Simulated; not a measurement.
input.yaml

```yaml
crystal:
  lattice:
    - [0.0, 1.9160595532, 1.9160595532]
    - [1.9160595532, 0.0, 1.9160595532]
    - [1.9160595532, 1.9160595532, 0.0]
  atoms:
    - { symbol: Rh, position: [0.0, 0.0, 0.0] }
hamiltonian:
  xc: pbe
  pseudopotentials:
    kind: paw
    paw:
      Rh: "pseudopotentials/Rh.paw"
basis:
  ecutwfc: 420
  fft_grid_basis: typed
kpoints:
  mp_grid: { grid: [14, 14, 14], shift: [0, 0, 0] }
magnetization:
  spin_polarized: false
scf:
  occupations: { method: gaussian, width: 0.01 }
  lower_state_search: "off"
output:
  stress: true
```

and its output:

```
Engine: dft, x86_64-unknown-linux-gnu
Pseudopotentials: kind: paw
Pseudopotential: Rh, paw, valence charge 17, recommended cutoff 420 eV (normal) 
Functional definition: PBE
  parameter kappa = 0.804
  parameter beta = 0.06672455060314922
  exchange = pbe_x(kappa = kappa, mu = beta*pi^2/3)
  correlation = pbe_c(beta = beta)
Crystal: 1 atoms, lattice volume = 14.069 Å³
Basis set: ecut = 420 eV, 283 PW (Γ)
Bands: 13, of which v1, the nominal top of the filled ones, is band 9 counted from 1 (8 counted from 0)
Symmetry: 48 space group operations
Space group: Fm-3m (ITA 225), of the structure as read, at distance tolerance 2.4e-5 Å
k-points: 104 of 2744
Non-local potential: Rh, projectors of the file, l = 0: 3, l = 1: 2, l = 2: 2, l = 3: 1
PAW form: soft (Blöchl's): semilocal exchange-correlation on the pseudo side does not see the compensation charge
PAW one-centre angular grid: Rh, 590 points (default); XC on 64 Gauss nodes
Initial density: superposition of atomic densities (neutral atoms: chi_scale 0, normalization atom), corrected by the library's trained network
Initial wavefunctions: pseudopotential atomic-orbital guess
Functional: x = pbe(κ = 0.804, μ = 0.2195149727645171), c = pbe(β = 0.06672455060314922)
SCF iter   1: F=—  HF=-6402.888720 eV  |F-HF|=—  |Δ(HF+E_count)|=         —  Δρ=3.41e-3  dr2=8.58e-4  ethr=1.77e-3  ⟨swp⟩=5.6  Hψ=7681  notcnv=0
SCF iter   2: F=—  HF=-6402.888793 eV  |F-HF|=—  |Δ(HF+E_count)|=   7.27e-5  Δρ=1.65e-3  dr2=1.16e-4  ethr=5.05e-6  ⟨swp⟩=2.1  Hψ=3074  notcnv=0  defer=64
SCF iter   3: F=—  HF=-6402.888785 eV  |F-HF|=—  |Δ(HF+E_count)|=   7.45e-6  Δρ=8.62e-4  dr2=1.94e-5  ethr=6.80e-7  ⟨swp⟩=2.6  Hψ=2068  notcnv=0  defer=64
SCF iter   4: F=—  HF=-6402.888798 eV  |F-HF|=—  |Δ(HF+E_count)|=   1.24e-5  Δρ=1.84e-4  dr2=9.54e-7  ethr=1.14e-7  ⟨swp⟩=2.4  Hψ=1984  notcnv=0  defer=64
iter 5 did not close the SCF: its close was put off for the readings that it lacked (scf_convergence_deferred on its scf_iter line)
SCF iter   5: F=-6402.888799 eV  HF=-6402.888799 eV  |F-HF|=1.26e-8  |Δ(HF+E_count)|=   1.03e-6  Δρ=2.21e-5  dr2=1.95e-8  ethr=5.61e-9  ⟨swp⟩=2.0  Hψ=1997  notcnv=0  defer=64
SCF iter   6: F=-6402.888799 eV  HF=-6402.888799 eV  |F-HF|=5.46e-12  |Δ(HF+E_count)|=   1.64e-8  Δρ=8.66e-7  dr2=3.25e-11  ethr=1.15e-10  ⟨swp⟩=2.0  Hψ=4260  notcnv=0
SCF 1 converged in 6 iterations: F = -6402.888799 eV  dr2 = 3.25e-11
SCF converged after 6 iterations
Free energy (F): -6402.888799 eV
Harris-Foulkes:  -6402.888799 eV  (|F-HF|=5.46e-12)
Internal energy: -6402.888753 eV  (E = F + TS)
E sigma→0 (E₀):  -6402.888776 eV
Entropy (-TS):   -0.000045 eV (-0.045 meV/atom)
Fermi energy:    21.707742 eV
--- Per-component energies (eV) ---
  E_band       = -94.616873
  E_kinetic    = 572.873091
  E_local      = -1591.872261  (includes V_loc(G=0)·N_el)
  E_nonlocal   = 354.631647
  E_hartree    = 559.605010
  E_xc         = -221.749492
  E_vxc        = -278.365064  (∫ρ·V_xc dr)
  E_paw        = -3586.907437  (= ΣΔE_a)
  E_vpaw       = -271.094986  (= ΣTr[D̂ρ^β])
  E_aug_tail   = 0.000839  (compensation charges beyond the density's cutoff)
  E_ewald      = -2489.470151
  E_smearing   = -0.000045  (= −TS)
  E_closure    = 0.000000  (closes the sum)
  Σ components = -6402.888799   (vs F -6402.888799, Δ=0.00e0)
--- Stress (GPa, compression-positive) ---
       -0.384928      -0.000000       0.000000
       -0.000000      -0.384928      -0.000000
        0.000000       0.000000      -0.384928
  P = ⅓ Tr σ = -0.3849 GPa (-3.849 kbar)
```

Launched by

```sh
dft run input.yaml --threads 1 --pin off --max-ram 3584MiB --backend cpu --events-out ev --progress --plain --runs-dir out
```

On 1 thread of Intel(R) Xeon(R) Platinum 8259CL CPU @ 2.50GHz (Skylake/Cascade Lake) (shared host) this took about 1.9 s of wall time and 1.9 s of CPU time.
